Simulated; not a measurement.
**Lu3HgH4: a bulk modulus from differences**

The cell was found from a structure generator's guess, not taken from experiment.

These are results of DFT PBE, scalar-relativistic, plane waves, PAW, not measurements. Cutoff 420 eV, Γ-centred 10×10×4 mesh (8-atom cell), Gaussian smearing of 0.10 eV, no spin polarisation.

Space group P4/mmm (No. 123). a = 3.598 Å, b = 3.598 Å, c = 8.561 Å, α = 90.00°, β = 90.00°, γ = 90.00°
| atom | site | symmetry | x | y | z |
| --- | --- | --- | --- | --- | --- |
| Lu | 2h | 4mm | 0.5000 | 0.5000 | 0.7137 |
| Lu | 1a | 4/mmm | 0.0000 | 0.0000 | 0.0000 |
| Hg | 1b | 4/mmm | 0.0000 | 0.0000 | 0.5000 |
| H | 4i | 2mm. | 0.5000 | 0.0000 | 0.8562 |

The cell was set to several volumes, with shape and atoms relaxed at each where symmetry leaves them free. Pressure is positive in compression, and energies count from the lowest row. No row has a gap on its mesh.

| row | V (Å³/atom) | P (GPa) | ΔE (meV/atom) |
| --- | --- | --- | --- |
| 1 | 12.189 | 13.90 | 64.3 |
| 2 | 12.604 | ? | ? |
| 3 | 13.020 | 5.86 | 14.2 |
| 4 | 13.435 | 2.68 | 3.3 |
| 5 | 13.851 | -0.04 | 0.0 |
| 6 | 14.267 | -2.36 | 3.2 |
| 7 | 14.682 | -4.35 | 12.0 |
| 8 | 15.236 | -6.55 | 31.0 |

Question: Find B = −V·ΔP/ΔV from rows 4 and 6 and from rows 1 and 3, and from the two its slope B′ and its value B0 at zero pressure.

Answer: Rows 4 and 6 give −(13.435 + 14.267)/2 × (-2.36 − (2.68))/(14.267 − 13.435) = 83.9 GPa at a mean pressure of 0.16 GPa. Rows 1 and 3 give −(12.189 + 13.020)/2 × (5.86 − (13.90))/(13.020 − 12.189) = 121.9 GPa at a mean pressure of 9.88 GPa. So B′ = (121.9 − 83.9)/(9.88 − (0.16)) = 3.91 and B0 = 83.9 − 3.91 × (0.16) = 83.3 GPa. A third-order Birch–Murnaghan fit to all the energies gives B0 = 83.8 GPa and B′ = 4.2.

Question: Estimate the pressure and energy of row 2.

Answer: From row 5, V0 = 13.851 × (1 + (-0.04)/83.3) = 13.844 Å³/atom. Murnaghan's form P = (B0/B′)·[(V0/V)^B′ − 1] gives (83.3/3.91) × [(13.844/12.604)^3.91 − 1] = 9.44 GPa; the computed pressure is 9.56 GPa, so the estimate is off by -0.12 GPa. The work of compression from row 3, with the mean of the two pressures, gives ΔE = 14.2 + (9.44 + 5.86)/2 × (13.020 − 12.604)/160.2 × 1000 = 34.1 meV/atom (1 eV/Å³ = 160.2 GPa); the computed value is 34.1 meV/atom.

Spin–orbit coupling, which can matter for Hg, is left out. The cell is a metal run without spin; a magnetic state may lie lower. All volumes keep the k mesh of the relaxed cell. A later test with randomly moved atoms came back to the same energy, though modes that don't fit the test's cell weren't probed.

Wall-clock times with 8 atoms in the input, where recorded: PBE cell relaxation (2 runs), 21 to 91 s each; PBE fixed-volume relaxation (7 runs), 54 to 78 s each. They ran on one thread of Intel Xeon 6975P-C (Granite Rapids). Launch command: `dft run input.yaml --threads 1 --pin off --max-ram 2560MiB --backend cpu --events-out ev --progress --plain --runs-dir out`. Each time covers all that its run computed. The hosts were shared with other jobs. The program was a development build.
